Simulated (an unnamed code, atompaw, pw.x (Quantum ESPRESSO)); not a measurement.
## What a changed setting does to a pw.x run (bcc Au)

Potential: PAW, atompaw 4.2.0.5, PBE; core [Xe] 4f14, reference 5d10 6s1 6p0; waves: 6s (bound): rc 3.00 bohr; 6s channel at 2.2 Ry: rc 3.00 bohr; 6p (bound, empty): rc 3.00 bohr; 6p channel at 4.3 Ry: rc 3.00 bohr; 5d (bound): rc 3.00 bohr; 5d channel at -0.2 Ry: rc 3.00 bohr; local part: bessel scheme, radius 2.25 bohr; core correction: smooth core density matched at 2.94 bohr; augmentation: sinc compensation charge, radius 2.85 bohr; PAW radius 3.00 bohr; waves and projectors: custom polynom vanderbiltortho.

The reference run (k-mesh 14³, cutoffs 40/400 Ry, Fermi–Dirac 0.01 Ry, mixing_beta 0.4, conv_thr 1e-9, no spin) gives 1.96 GPa at 18.006 Å³/atom, where all-electron LAPW gives 0.07 GPa. This run, with its own iteration cap, changes k-mesh shift to 1.

```
&control
  calculation='scf', prefix='x', pseudo_dir='./', outdir='./tmp', tstress=.true., disk_io='none'
/
&system
  ibrav=0, nat=1, ntyp=1, ecutwfc=40, ecutrho=400, nbnd=13,
  occupations='smearing', smearing='fd', degauss=0.01
/
&electrons
  conv_thr=1e-09, mixing_beta=0.4, electron_maxstep=50
/
ATOMIC_SPECIES
Au 1.0 Au.UPF
CELL_PARAMETERS angstrom
  -1.65114704 1.65114704 1.65114704
  1.65114704 -1.65114704 1.65114704
  1.65114704 1.65114704 -1.65114704
ATOMIC_POSITIONS crystal
Au 0.0000 0.0000 0.0000
K_POINTS automatic
14 14 14 1 1 1
```

```bash
pw.x < Au.scf.in > Au.scf.out
```

Question: How does the run end?

Answer: It converges in 12 iterations; the free energy moves by -3.7 meV/atom and the pressure by +0.22 GPa.

```
Message from routine setup:
     using ibrav=0 with symmetry is DISCOURAGED, use correct ibrav instead
     lattice parameter (alat)  =       5.4044  a.u.
     unit-cell volume          =     121.5105 (a.u.)^3
     number of electrons       =        11.00
     number of Kohn-Sham states=           13
     kinetic-energy cutoff     =      40.0000  Ry
     charge density cutoff     =     400.0000  Ry
     scf convergence threshold =      1.0E-09
     Exchange-correlation= SLA PW PBX PBC
     number of k points=   100  Fermi-Dirac smearing, width (Ry)=  0.0100
     iteration #  1     ecut=    40.00 Ry     beta= 0.40
     c_bands:  1 eigenvalues not converged
     c_bands:  3 eigenvalues not converged
     c_bands:  1 eigenvalues not converged
     [... 21 repeated lines left out ...]
     total energy              =    -775.12207780 Ry
     estimated scf accuracy    <       0.04638957 Ry
     iteration #  2     ecut=    40.00 Ry     beta= 0.40
     total energy              =    -775.12910904 Ry
     estimated scf accuracy    <       0.00294418 Ry
     iteration #  3     ecut=    40.00 Ry     beta= 0.40
     [... 91 repeated lines left out ...]
     total energy              =    -775.13130840 Ry
     estimated scf accuracy    <       0.00002870 Ry
     [... 6 iterations left out ...]
     iteration # 10     ecut=    40.00 Ry     beta= 0.40
     [... 12 repeated lines left out ...]
     total energy              =    -775.13201121 Ry
     estimated scf accuracy    <          5.9E-09 Ry
     iteration # 11     ecut=    40.00 Ry     beta= 0.40
     [... 5 repeated lines left out ...]
     total energy              =    -775.13201122 Ry
     estimated scf accuracy    <       0.00000001 Ry
     iteration # 12     ecut=    40.00 Ry     beta= 0.40
     [... 3 repeated lines left out ...]
     the Fermi energy is    16.2559 ev
!    total energy              =    -775.13201123 Ry
     estimated scf accuracy    <          9.2E-10 Ry
     smearing contrib. (-TS)   =      -0.00116114 Ry
     The total energy is F=E-TS. E is the sum of the following terms:
     one-electron contribution =      10.50661815 Ry
     hartree contribution      =       5.31799773 Ry
     xc contribution           =      -9.94146911 Ry
     ewald contribution        =     -70.56359081 Ry
     one-center paw contrib.   =    -710.45040605 Ry
     convergence has been achieved in  12 iterations
          total   stress  (Ry/bohr**3)                   (kbar)     P=       21.85
     Message from routine punch:
     Nothing written, as per user request (disk_io='none')
```

The run took about 65 s on one core of a shared host (Intel(R) Xeon(R) Platinum 8259CL CPU @ 2.50GHz, 96 threads, 755 GiB, load 86).

The version of Quantum ESPRESSO was 7.5.
